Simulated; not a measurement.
Level of theory: DFT PBE, scalar-relativistic, plane waves, PAW. All cells share a 420 eV cutoff and Γ-centred k meshes spaced at most about 0.3 Å⁻¹ (2π included). No spin polarisation.

Formation energies are uncorrected and refer to the elements' standard structures at the same level.

Temperature and zero-point effects are left out. Kohn–Sham gaps at this level usually fall short of measured ones. The reference form of S is held partly by dispersion forces, which this level lacks.

The competitors are the elements and 10 reference phases of this chemical system (from databases or known types, among them Cd2S, CdS, CdS2, Zn3Cd, Zn3CdS4, ZnCd3S4, ZnCdS2, ZnS), relaxed at the same level; other known phases may be missing.

Question: Propose a crystal containing Zn, Cd and S that lies within 0.1 eV/atom of the hull of database phases or under it, with a gap near 1.3 eV.

Answer: ZnCdS2, space group P6_3mc (No. 186), at -0.710 eV/atom against the elements, with a gap of 1.31 eV on its mesh. Zn is surrounded by 4 S at 2.35–2.42 Å; Cd is surrounded by 4 S at 2.52–2.56 Å; S on its first site has 1 Zn at 2.35 Å and 3 Cd at 2.52 Å; S on its second site has 3 Zn at 2.42 Å and 1 Cd at 2.56 Å.

```xyz
8
Lattice="4.0079 0.0000 0.0000 -2.0039 3.4709 0.0000 0.0000 0.0000 13.2269" Properties=species:S:1:pos:R:3 pbc="T T T"
Zn    0.0000    0.0000   13.2220
Zn    0.0000    0.0000    6.6086
Cd    0.0000    2.3140    3.3406
Cd    2.0039    1.1570    9.9540
S     0.0000    0.0000    2.3418
S     0.0000    0.0000    8.9553
S     0.0000    2.3140    5.8960
S     2.0039    1.1570   12.5094
```

The lowest competing mixture:

```json
{"phase": "CdS", "space group": "P6_3mc (No. 186)", "source": "COD", "share of atoms": "0.5000", "ΔE_f (eV/atom)": "-0.660"}
{"phase": "ZnS", "space group": "F-43m (No. 216)", "source": "COD", "share of atoms": "0.5000", "ΔE_f (eV/atom)": "-0.822"}
```

The candidate lies 31 meV/atom above it. The candidate matches no cell in the subsets of the Crystallography Open Database and the Materials Project at hand. Such a margin is small enough for a metastable phase. Whether it is a true minimum wasn't tested by phonons. Other answers may fit too; this one was computed.
